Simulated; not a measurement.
Structures of Sr$_{3}$Cd: which is lowest?

Plane-wave DFT with scalar-relativistic PAW potentials, cutoff 420 eV, Γ-centred meshes chosen by cell and gap, Gaussian smearing with energies taken to zero width. Every cell was relaxed (cell and atoms) in a run of its own, within the symmetry of its start. Functional: PBE.

Relaxed structures (starts from databases or built by putting these elements on another compound's sites):
A. Fm-3m, 4 atoms in the computed cell, a = 8.744 Å; sites (symmetry × multiplicity) Sr -43m × 8 + m-3m × 4, Cd m-3m × 4; start: built
B. R-3c, 8 atoms in the computed cell, a = 7.931 Å, c = 22.386 Å; sites (symmetry × multiplicity) Sr .2 × 18, Cd -3. × 6; start: built

Q: Rank them by energy. Could pressure change the order?

A:
```csv
structure,group,E − E(lowest) (meV/atom),V (Å³/atom),gap on mesh (eV)
B,R-3c,0.0,50.81,0.00
A,Fm-3m,29.3,41.79,0.00
```

B is lowest, 29 meV/atom under A. A is denser by 9.02 Å³/atom, so pressure favours it: ΔE/ΔV, with ΔE in eV and 1 eV/Å³ = 160.2 GPa, gives about 0.5 GPa for equal enthalpy if both cells were rigid, a rough figure since the two compress differently. Other structures may lie lower than all of these, and vibrations aren't counted.

Time and hardware: of two timed runs behind this (PBE cell relaxation; inputs of 4 to 8 atoms), the shorter took 12 s of wall time and the longer 2.5 min, on one thread of Intel Xeon 6975P-C (Granite Rapids). The hosts were shared, and the program was a development build.
